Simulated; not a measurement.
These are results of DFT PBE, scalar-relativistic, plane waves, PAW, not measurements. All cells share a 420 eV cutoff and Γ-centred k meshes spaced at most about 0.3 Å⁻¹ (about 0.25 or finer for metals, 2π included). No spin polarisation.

Temperature and zero-point effects are left out.

Question: Order these relaxed structures of CaB₃ by energy, lowest first, with the energy over the lowest of them.
1.

```
CELL_PARAMETERS angstrom
5.56232 0.00000 0.00000
-2.78116 4.81711 0.00000
0.00000 0.00000 3.38267
ATOMIC_POSITIONS crystal
Ca 0.33333 0.66667 0.25000
Ca 0.66667 0.33333 0.75000
B 0.89475 0.78949 0.25000
B 0.10525 0.89475 0.75000
B 0.21051 0.10525 0.25000
B 0.10525 0.21051 0.75000
B 0.89475 0.10525 0.25000
B 0.78949 0.89475 0.75000
```

2.

```
CELL_PARAMETERS angstrom
4.89931 0.00000 0.00000
-2.44966 4.24293 0.00000
0.00000 0.00000 4.85062
ATOMIC_POSITIONS crystal
Ca 0.33333 0.66667 0.00000
Ca 0.66667 0.33333 0.00000
B 0.79632 0.20368 0.50000
B 0.79632 0.59263 0.50000
B 0.40737 0.20368 0.50000
B 0.20368 0.79632 0.50000
B 0.20368 0.40737 0.50000
B 0.59263 0.79632 0.50000
```

3.

```
CELL_PARAMETERS angstrom
3.84208 2.21823 1.52635
-3.84208 2.21823 1.52635
0.00000 -4.43645 1.52635
ATOMIC_POSITIONS crystal
Ca 0.50000 0.50000 0.50000
B 0.68080 0.31920 0.00000
B 0.31920 0.00000 0.68080
B 0.00000 0.68080 0.31920
```

Answer: 3 (0 meV/atom), 1 (47 meV/atom), 2 (375 meV/atom). Forms: cell 3 R32; cell 1 P6_3/mmc; cell 2 P6/mmm. Counting B atoms around Ca (those within 1.25 times the shortest such distance or 1.15 times the sum of covalent radii; a plus sign parts nearer from farther groups): cell 3 has Ca 6+6; cell 1 has Ca 12; cell 2 has Ca 6. Cell 3 holds B–B chains (shortest 1.54 Å); cell 1 holds B–B chains (shortest 1.76 Å); cell 2 holds B–B nets (shortest 1.73 Å). All come from invented guesses. The lowest form computed isn't among them: it has space group Immm (No. 71), 13.2 Å³/atom and lies 6 meV/atom below the best shown. Even the lowest of the cells shown lies +0.18 eV/atom against the elements.

Cells relaxed within their symmetry can be saddle points. Some candidate types were left out of the draw beforehand, so a known form may be missing.
